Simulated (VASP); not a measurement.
## MnO: electric field gradients with PBE

Crystal: MnO.

```
CELL_PARAMETERS angstrom
0.00000 2.40015 2.40015
2.40015 0.00000 2.40015
2.40015 2.40015 0.00000
ATOMIC_POSITIONS crystal
Mn 0.00000 0.00000 0.00000
O 0.25000 0.25000 0.25000
```

Measurements of this composition are mostly on another form, of space group No. 225.

| Item | Value |
| --- | --- |
| Program | VASP 6.6.1 |
| Task | electric field gradients |
| Functional | PBE |
| Potentials or basis | VASP PAW PBE potentials, release 64 (Mn_pv, O) |
| Cutoff | 520 eV |
| k mesh | 14 × 14 × 14 |
| Occupations | fermi-dirac, width 0.05 eV |
| Spin | no spin polarisation |
| Dipole correction | no |
| Further INCAR settings | ALGO = Normal; EDIFF = 1e-08; NBANDS = 16 |

```yaml
Pressure: -32.9 GPa
Band_gap_on_the_k_mesh: none (metal or under the smearing width)
```

Levels at points of the mesh, in eV from the Fermi level:
| k point | band 7 | band 8 | band 9 | band 10 | band 11 | band 12 | band 13 | band 14 |
| --- | --- | --- | --- | --- | --- | --- | --- | --- |
| (0.00, 0.00, 0.00) | -5.24 | -0.38 | -0.38 | -0.31 | 1.62 | 1.62 | 1.62 | 13.25 |
| (0.50, 0.00, 0.00) | -5.03 | -0.34 | -0.23 | -0.23 | 0.96 | 0.96 | 5.01 | 6.08 |
| (0.50, 0.50, 0.00) | -4.80 | -1.13 | -0.07 | -0.02 | 0.40 | 0.40 | 5.17 | 8.70 |

Electric field gradients, principal values (V/Å²):
```csv
atom,Vxx,Vyy,Vzz
1 Mn,0.003,0.003,-0.006
2 O,0.001,0.001,-0.002
```

Wall time 35 s on 1 thread of Intel(R) Xeon(R) Platinum 8488C (Sapphire Rapids), with other jobs on the host, peak memory 0.19 GiB.

Caveat: the pressure on the cell as given is tens of GPa; an odd number of electrons without spin polarisation forces a metal; a magnetic or distorted state may lie lower; the run has no spin polarisation; semilocal functionals often make such compounds metallic where correlation or magnetic order opens a gap, which also shifts bond lengths. With open d or f shells a metallic result of PBE can be an artefact of self-interaction; +U or a hybrid may open a gap.
